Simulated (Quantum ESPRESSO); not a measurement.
# SrO (Fm-3m): zone-centre phonons

Which modes does SrO (Fm-3m) have at the zone centre?

Program: Quantum ESPRESSO 7.5. Level of theory: DFT PBE, scalar-relativistic, plane waves, PseudoDojo norm-conserving pseudopotentials. Results are calculated unless marked as measured.

The database entry behind the starting cell differs from later determinations by our own check (about 0.5 % short), so it need not match the best structure at ambient conditions.

### 1. Set-up

It takes space group Fm-3m (No. 225, cubic). Conventional cell: a = 5.133 Å, b = 5.133 Å, c = 5.133 Å, α = 90.00°, β = 90.00°, γ = 90.00°. Sr has 6 O at 2.57 Å nearest. Nearest to O lie 6 Sr at 2.57 Å. Farther neighbours and most contacts between anions are not listed.

### 2. A probe with smearing

A cheap run with smearing and empty bands tells whether the crystal has a gap, which decides between fixed occupations and smearing later on.

Input file probe.in:

```
&CONTROL
  calculation = 'scf'
  prefix      = 'x'
  outdir      = './tmp'
  pseudo_dir  = './pseudo'
  tprnfor     = .true.
  tstress     = .true.
  verbosity   = 'high'
/
&SYSTEM
  ibrav       = 2
  celldm(1)   = 9.69920831
  nat         = 2
  ntyp        = 2
  ecutwfc     = 92.0
  occupations = 'smearing'
  smearing    = 'gaussian'
  degauss     = 0.01
/
&ELECTRONS
  conv_thr         = 1.0d-07
  mixing_beta      = 0.7
  electron_maxstep = 100
/
ATOMIC_SPECIES
 Sr     87.6200  Sr.upf
 O      15.9990  O.upf
ATOMIC_POSITIONS crystal
 Sr     0.500000000   0.500000000   0.500000000
 O      0.000000000   0.000000000   0.000000000
K_POINTS automatic
 6 6 6 0 0 0
```

Started as:

```bash
$ OMP_NUM_THREADS=1 mpirun -n 4 pw.x -nk 4 -in probe.in > probe.out
```

The program printed:

```text
[banners, grids, parts of the stress and lines that vanish by symmetry left out]
Program PWSCF v.7.5
     bravais-lattice index     =            2
     lattice parameter (alat)  =       9.6992  a.u.
[...]
kinetic-energy cutoff     =      92.0000  Ry
     charge density cutoff     =     368.0000  Ry
     scf convergence threshold =      1.0E-07
[...]
Exchange-correlation= PBE
                           (   1   4   3   4   0   0   0)
[...]
48 Sym. Ops., with inversion, found
[...]
(     0          1          0      )
                  (     0          0          1      )
[...]
(  0.0000000  1.0000000  0.0000000 )
                  (  0.0000000  0.0000000  1.0000000 )
[...]
(     1          0         -1      )
                  (     0          0         -1      )
[...]
(  0.0000000 -1.0000000  0.0000000 )
[...]
(     0          1         -1      )
                  (     0          1          0      )
[...]
( -1.0000000  0.0000000  0.0000000 )
                  (  0.0000000  1.0000000  0.0000000 )
[...]
number of k points=    16  Gaussian smearing, width (Ry)=  0.0100
[...]
End of self-consistent calculation
[...]
the Fermi energy is     9.2569 ev
!    total energy              =    -101.78264265 Ry
[...]
convergence has been achieved in   8 iterations
[...]
atom    1 type  1   force =     0.00000000    0.00000000    0.00000000
     atom    2 type  2   force =     0.00000000   -0.00000000    0.00000000
[...]
Total force =     0.000000     Total SCF correction =     0.000000
[...]
total   stress  (Ry/bohr**3)                   (kbar)     P=       30.99
[...]
XML data file, charge density, pseudopotentials, collected wavefunctions

   JOB DONE.
```

Elapsed: 4 s, on 4 MPI ranks of Arm Neoverse V1, shared host; 16 s of CPU time.

This step gave:

```yaml
volume_per_atom: 16.90 Å³
pressure: 3.099 GPa
gap_on_the_k_mesh: 3.319 eV
```

A gap of 3.3 eV opens on this mesh, so the crystal is taken as an insulator; the start stands at 3.1 GPa.

### 3. Relaxing the cell and atoms

The relaxation runs at a cutoff a fifth above that of the response, since stress converges more slowly with the basis than frequencies do. Forces and stress are brought to rest with tight thresholds.

Input file relax.in:

```
&CONTROL
  calculation   = 'vc-relax'
  prefix        = 'x'
  outdir        = './tmp'
  pseudo_dir    = './pseudo'
  tprnfor       = .true.
  tstress       = .true.
  forc_conv_thr = 2.0d-05
  etot_conv_thr = 1.0d-07
  nstep         = 40
/
&SYSTEM
  ibrav       = 2
  celldm(1)   = 9.69920831
  nat         = 2
  ntyp        = 2
  ecutwfc     = 110
  occupations = 'fixed'
  nbnd        = 10
/
&ELECTRONS
  conv_thr         = 1.0d-11
  mixing_beta      = 0.7
  electron_maxstep = 100
/
&IONS
/
&CELL
  press_conv_thr = 0.2
/
ATOMIC_SPECIES
 Sr     87.6200  Sr.upf
 O      15.9990  O.upf
ATOMIC_POSITIONS crystal
 Sr     0.500000000   0.500000000   0.500000000
 O      0.000000000   0.000000000   0.000000000
K_POINTS automatic
 8 8 8 0 0 0
```

Started as:

```bash
$ OMP_NUM_THREADS=1 mpirun -n 4 pw.x -nk 4 -in relax.in > relax.out
```

The program printed:

```text
[banners, grids, parts of the stress and lines that vanish by symmetry left out]
[banner, memory and clock lines left out]
Program PWSCF v.7.5

[...]
kinetic-energy cutoff     =     110.0000  Ry
     charge density cutoff     =     440.0000  Ry
     scf convergence threshold =      1.0E-11
[...]
energy convergence thresh.=      1.0E-07
     force convergence thresh. =      2.0E-05
     press convergence thresh. =      2.0E-01
     Exchange-correlation= PBE
                           (   1   4   3   4   0   0   0)
[...]
48 Sym. Ops., with inversion, found
[...]
number of k points=    29
[...]
End of self-consistent calculation
[...]
highest occupied, lowest unoccupied level (ev):     8.0943   11.4138
!    total energy              =    -101.78266130 Ry
[...]
convergence has been achieved in  13 iterations
[...]
atom    1 type  1   force =     0.00000000    0.00000000    0.00000000
     atom    2 type  2   force =     0.00000000    0.00000000    0.00000000
     Total force =     0.000000     Total SCF correction =     0.000000
[...]
total   stress  (Ry/bohr**3)                   (kbar)     P=       31.18
[...]
number of bfgs steps    =   0
[...]
CELL_PARAMETERS (alat=  9.69920831)
[...]
ATOMIC_POSITIONS (crystal)
Sr               0.5000000000        0.5000000000        0.5000000000
O                0.0000000000        0.0000000000        0.0000000000
[...]
New effective cutoffs (rho, wfc):  435.17  108.82
[...]
End of self-consistent calculation
[...]
highest occupied, lowest unoccupied level (ev):     7.9198   11.2463
!    total energy              =    -101.78324438 Ry
[...]
convergence has been achieved in   8 iterations
[...]
atom    1 type  1   force =    -0.00000000   -0.00000000    0.00000000
     atom    2 type  2   force =    -0.00000000   -0.00000000    0.00000000
     Total force =     0.000000     Total SCF correction =     0.000000
[...]
total   stress  (Ry/bohr**3)                   (kbar)     P=       16.09
[...]
number of bfgs steps    =   1
[...]
CELL_PARAMETERS (alat=  9.69920831)
[...]
ATOMIC_POSITIONS (crystal)
Sr               0.5000000000        0.5000000000        0.5000000000
O                0.0000000000        0.0000000000       -0.0000000000
[...]
New effective cutoffs (rho, wfc):  430.21  107.58
[...]
End of self-consistent calculation
[...]
highest occupied, lowest unoccupied level (ev):     7.7339   11.0667
!    total energy              =    -101.78347284 Ry
[...]
convergence has been achieved in  11 iterations
[...]
atom    1 type  1   force =     0.00000000   -0.00000000    0.00000000
     atom    2 type  2   force =    -0.00000000   -0.00000000    0.00000000
     Total force =     0.000000     Total SCF correction =     0.000000
[...]
total   stress  (Ry/bohr**3)                   (kbar)     P=        0.88
[...]
number of bfgs steps    =   2
[...]
CELL_PARAMETERS (alat=  9.69920831)
[...]
ATOMIC_POSITIONS (crystal)
[...]
New effective cutoffs (rho, wfc):  429.92  107.51
[...]
End of self-consistent calculation
[...]
highest occupied, lowest unoccupied level (ev):     7.7232   11.0563
!    total energy              =    -101.78347356 Ry
[...]
convergence has been achieved in   8 iterations
[...]
atom    1 type  1   force =     0.00000000    0.00000000    0.00000000
     atom    2 type  2   force =     0.00000000    0.00000000   -0.00000000
     Total force =     0.000000     Total SCF correction =     0.000000
[...]
total   stress  (Ry/bohr**3)                   (kbar)     P=        0.03
[...]
number of bfgs steps    =   3
[...]
small trust_radius: resetting bfgs history
[...]
CELL_PARAMETERS (alat=  9.69920831)
[...]
ATOMIC_POSITIONS (crystal)
[...]
New effective cutoffs (rho, wfc):  429.92  107.51
[...]
End of self-consistent calculation
[...]
highest occupied, lowest unoccupied level (ev):     7.7231   11.0562
!    total energy              =    -101.78347356 Ry
[...]
convergence has been achieved in   3 iterations
[...]
atom    1 type  1   force =    -0.00000000   -0.00000000    0.00000000
     atom    2 type  2   force =    -0.00000000    0.00000000   -0.00000000
     Total force =     0.000000     Total SCF correction =     0.000000
[...]
total   stress  (Ry/bohr**3)                   (kbar)     P=        0.02
[...]
bfgs converged in   5 scf cycles and   4 bfgs steps
[...]
End of BFGS Geometry Optimization
     Final enthalpy           =    -101.7834735599 Ry
     File ./tmp/x.bfgs deleted, as requested
[...]
CELL_PARAMETERS (alat=  9.69920831)
[...]
ATOMIC_POSITIONS (crystal)
Sr               0.5000000000        0.5000000000        0.5000000000
O                0.0000000000       -0.0000000000        0.0000000000
[...]
Final scf calculation at the relaxed structure.
[...]
kinetic-energy cutoff     =     110.0000  Ry
     charge density cutoff     =     440.0000  Ry
     scf convergence threshold =      1.0E-13
[...]
press convergence thresh. =      2.0E-01
     Exchange-correlation= PBE
                           (   1   4   3   4   0   0   0)
[...]
48 Sym. Ops., with inversion, found
[...]
number of k points=    29
[...]
c_bands:  1 eigenvalues not converged
     c_bands:  1 eigenvalues not converged
[...]
End of self-consistent calculation
[...]
highest occupied, lowest unoccupied level (ev):     7.7231   11.0562
!    total energy              =    -101.78347578 Ry
[...]
convergence has been achieved in  15 iterations
[...]
atom    1 type  1   force =    -0.00000000    0.00000000   -0.00000000
     atom    2 type  2   force =     0.00000000   -0.00000000    0.00000000
     Total force =     0.000000     Total SCF correction =     0.000000
[...]
total   stress  (Ry/bohr**3)                   (kbar)     P=        0.01
[...]
XML data file, charge density, pseudopotentials, collected wavefunctions
```

Wall time 42 s (4 MPI ranks); 2.8 min of CPU time.

Relaxation path:

| step | energy less that of the first step (eV) | largest force (eV/Å) | pressure (GPa) | volume (Å³) |
| --- | --- | --- | --- | --- |
| 1 | 0.0000 | 0.0000 | 3.12 | 33.80 |
| 2 | -0.0079 | 0.0000 | 1.61 | 34.34 |
| 3 | -0.0110 | 0.0000 | 0.09 | 34.94 |
| 4 | -0.0111 | 0.0000 | 0.00 | 34.97 |
| 5 | -0.0111 | 0.0000 | 0.00 | 34.97 |
| 6 | -0.0111 | 0.0000 | 0.00 | 34.97 |

| conventional cell, symmetrised | before | after | change |
| --- | --- | --- | --- |
| a (Å) | 5.133 | 5.191 | +1.1 % |
| b (Å) | 5.133 | 5.191 | +1.1 % |
| c (Å) | 5.133 | 5.191 | +1.1 % |
| volume (Å³/atom) | 16.90 | 17.49 | +3.5 % |

Final coordinates:

```xyz
2
Lattice="-2.5956 0.0000 2.5956 0.0000 2.5956 2.5956 -2.5956 2.5956 0.0000" Properties=species:S:1:pos:R:3 pbc="T T T"
Sr   -2.5956    2.5956    2.5956
O     0.0000    0.0000    0.0000
```

The last row of the table of steps is pw.x's closing run on a basis chosen anew for the final cell, so its energy can jump.

Read from the output:

```yaml
volume_per_atom: 17.49 Å³
pressure: 0.001 GPa
gap_on_the_k_mesh: 3.333 eV
```

The volume changes by +3.5 % from the cell with which this run began.

### 4. Self-consistent run for the response

Perturbation theory inherits every error of the wavefunctions, so the threshold is set near the limit of the arithmetic. With a gap, occupations are fixed, which also allows the response to an electric field.

Input file scf.in:

```
&CONTROL
  calculation = 'scf'
  prefix      = 'x'
  outdir      = './tmp'
  pseudo_dir  = './pseudo'
  tprnfor     = .true.
  tstress     = .true.
/
&SYSTEM
  ibrav       = 2
  celldm(1)   = 9.80994095
  nat         = 2
  ntyp        = 2
  ecutwfc     = 92.0
  occupations = 'fixed'
  nbnd        = 10
/
&ELECTRONS
  conv_thr         = 1.0d-12
  mixing_beta      = 0.7
  electron_maxstep = 100
/
ATOMIC_SPECIES
 Sr     87.6200  Sr.upf
 O      15.9990  O.upf
ATOMIC_POSITIONS crystal
 Sr     0.500000000   0.500000000   0.500000000
 O      0.000000000   0.000000000   0.000000000
K_POINTS automatic
 8 8 8 0 0 0
```

Started as:

```bash
$ OMP_NUM_THREADS=1 mpirun -n 4 pw.x -nk 4 -in scf.in > scf.out
```

The program printed:

```text
[banners, grids, parts of the stress and lines that vanish by symmetry left out]
[banner, memory and clock lines left out]
Program PWSCF v.7.5

[...]
kinetic-energy cutoff     =      92.0000  Ry
     charge density cutoff     =     368.0000  Ry
     scf convergence threshold =      1.0E-12
[...]
Exchange-correlation= PBE
                           (   1   4   3   4   0   0   0)
[...]
48 Sym. Ops., with inversion, found
[...]
number of k points=    29
[...]
End of self-consistent calculation
[...]
highest occupied, lowest unoccupied level (ev):     7.7231   11.0562
!    total energy              =    -101.78346452 Ry
[...]
convergence has been achieved in  13 iterations
[...]
atom    1 type  1   force =     0.00000000    0.00000000    0.00000000
     atom    2 type  2   force =     0.00000000    0.00000000    0.00000000
     Total force =     0.000000     Total SCF correction =     0.000000
[...]
total   stress  (Ry/bohr**3)                   (kbar)     P=        0.05
[...]
XML data file, charge density, pseudopotentials, collected wavefunctions
```

Run time: 8.3 s. Hardware: 4 MPI ranks; 33 s of CPU time.

Numbers from this step:

- pressure: 0.005 GPa

The cell stands at 0.005 GPa, close enough for phonons.

(Part 1 of 5 ends here.)

[Host names and launcher messages were left out of these logs when they were recorded.]

[Logs are printed without paths, hosts, clocks, repeated set-up lines and the standing remarks that a program may print on its own settings, such as how far it seeks lower states.]

[Hosts, paths, dates, database ids (printed as entryN), source tags and the programs' standing remarks are cut or masked in the printed files.]
